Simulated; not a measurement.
## ScAl₃N₄: competing structures

These are results of DFT PBE, scalar-relativistic, plane waves, PAW, not measurements. Settings: cutoff 420 eV, Γ-centred meshes spaced at most about 0.3 Å⁻¹ (2π included), Gaussian smearing. No spin polarisation.

Energies over the elements count from the elements' standard structures at the same level (N₂ as a molecule), with no fitted energy shifts.

Temperature and zero-point effects are left out. Larger cells and other orderings weren't all tried, so the list isn't exhaustive. Kohn–Sham gaps at this level usually fall short of measured ones.

Invented guesses were relaxed alike, and ends that match in structure were merged. ΔE counts from the first row. Coordination counts N atoms around Al and Sc (those within 1.25 times the shortest such distance or 1.15 times the sum of covalent radii). The ends were matched against large subsets of the Crystallography Open Database and the Materials Project, so a missing match doesn't prove that a structure is unreported.

| # | reached from | type and space group | atoms | Å³/atom | coordination | ΔE (meV/atom) | gap on mesh (eV) | in databases |
| --- | --- | --- | --- | --- | --- | --- | --- | --- |
| 1 | Sc and Al ordered on zinc blende sites | P-4m2 (No. 115) | 8 | 11.6 | Sc 4, Al 4 | 0 | 2.62 | no match |
| 2 | Sc and Al ordered on zinc blende sites | P-43m (No. 215) | 8 | 11.6 | Sc 4, Al 4 | 19 | 3.26 | no match |
| 3 | Sc and Al ordered on rock salt sites | P4/mmm (No. 123) | 8 | 9.3 | Sc 6, Al 6 | 78 | 0.74 | no match |
| 4 | Sc and Al ordered on rock salt sites | I4/mmm (No. 139) | 8 | 9.3 | Sc 6, Al 6 | 94 | 1.96 | no match |
| 5 | Sc and Al ordered on rock salt sites | Pm-3m (No. 221) | 8 | 9.4 | Sc 6, Al 6 | 134 | 2.11 | no match |

The lowest: Space group P-4m2 (No. 115), tetragonal, a = 3.194 Å, c = 9.088 Å. Around Sc lie 4 N at 2.07 Å; around Al on a site of symmetry 2mm lie 4 N at 1.92–1.93 Å; around Al on a site of symmetry -4m2 lie 4 N at 1.92 Å; N on its first site has 4 Al at 1.92 Å; N on its second site is surrounded by 2 Al at 1.93 Å and 2 Sc at 2.07 Å. Its energy over the elements is −1.347 eV/atom. It lies below the elements, which doesn't yet make it stable against other compounds or structures. An observed structure of this formula, if there is one, may be missing.

```cif
data_structure
_symmetry_space_group_name_H-M 'P-4m2'
_symmetry_Int_Tables_number 115
_cell_length_a 3.1936
_cell_length_b 3.1936
_cell_length_c 9.0883
_cell_angle_alpha 90.000
_cell_angle_beta 90.000
_cell_angle_gamma 90.000
_cell_volume 92.69
loop_
_atom_site_label
_atom_site_type_symbol
_atom_site_symmetry_multiplicity
_atom_site_Wyckoff_symbol
_atom_site_fract_x
_atom_site_fract_y
_atom_site_fract_z
_atom_site_occupancy
Sc1 Sc 1 c 0.50000 0.50000 0.50000 1
Al1 Al 2 e 0.00000 0.00000 0.76434 1
Al2 Al 1 b 0.50000 0.50000 0.00000 1
N1 N 2 g 0.50000 0.00000 0.88255 1
N2 N 2 g 0.50000 0.00000 0.35432 1
```

The second: Space group P-43m (No. 215), cubic, a = 4.529 Å. Sc has 4 N at 2.06 Å; Al is surrounded by 4 N at 1.93 Å; N has 3 Al at 1.93 Å and 1 Sc at 2.06 Å. Counting N atoms around Al and Sc, the first and the second both have Sc 4, Al 4. Cells relaxed within their symmetry can be saddle points.

```cif
data_structure
_symmetry_space_group_name_H-M 'P-43m'
_symmetry_Int_Tables_number 215
_cell_length_a 4.5289
_cell_length_b 4.5289
_cell_length_c 4.5289
_cell_angle_alpha 90.000
_cell_angle_beta 90.000
_cell_angle_gamma 90.000
_cell_volume 92.89
loop_
_atom_site_label
_atom_site_type_symbol
_atom_site_symmetry_multiplicity
_atom_site_Wyckoff_symbol
_atom_site_fract_x
_atom_site_fract_y
_atom_site_fract_z
_atom_site_occupancy
Sc1 Sc 1 b 0.50000 0.50000 0.50000 1
Al1 Al 3 d 0.50000 0.00000 0.00000 1
N1 N 4 e 0.76272 0.23728 0.76272 1
```

Some candidate types were left out of the draw beforehand, so a known form may be missing.
